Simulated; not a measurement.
Free-standing sheet of CdSe (a trial structure of the honeycomb type), cell area 16.785 Å²:

```yaml
crystal:
  lattice:
    - [4.40247, 0.00000, 0.00000]
    - [-2.20123, 3.81265, 0.00000]
    - [0.00000, 0.00000, 28.00000]
  periodic: [true, true, false]
  atoms:
    - { symbol: Cd, position: [0.33333, 0.66667, 0.50620] }
    - { symbol: Se, position: [0.66667, 0.33333, 0.49380] }
```

The calculation used an electronic-structure code, DFT PBE+D3(BJ), scalar-relativistic, plane waves, PAW. Plane waves to 420 eV, a k mesh through Γ of 9×9×1 on the computed 2-atom cell and Gaussian smearing (0.02 eV); no spin polarisation. The sheet is isolated along c (Coulomb cut-off).

In an external field along +c, atoms held, its energy changes by -19.115 meV a cell at +0.2 V/Å and by 8.473 meV at −0.2 V/Å.

**Question.** What dipole and polarisability along c does the sheet have?

**Answer.** ΔE = −pF − αF²/2. The odd part gives p = −[ΔE(+F) − ΔE(−F)]/(2F) = 0.0690 e·Å a cell (0.331 D; the two faces differ). The even part gives α = −[ΔE(+F) + ΔE(−F)]/F² = 0.2660 e·Å²/V.

**Question.** What thickness does that polarisability stand for?

**Answer.** α/(ε0·A) = 0.2660 × 180.95/16.785 = 2.87 Å. For a slab of thickness t and dielectric constant ε this equals t(1 − 1/ε), so it is the thickness over which the sheet would screen the field wholly.

**Question.** Predict the energy change at +0.35 V/Å.

**Answer.** −p·0.35 − α·0.35²/2 = -40.44 meV; the calculation gives -40.42 meV, so the response is still linear.

Wall times with 2 atoms in the input: PBE+D3(BJ) single point (3 runs), 23 to 24 s each; PBE+D3(BJ) cell relaxation, 63 s. They ran on one thread (processor not recorded). This isn't a like-for-like benchmark. The program was a development build.
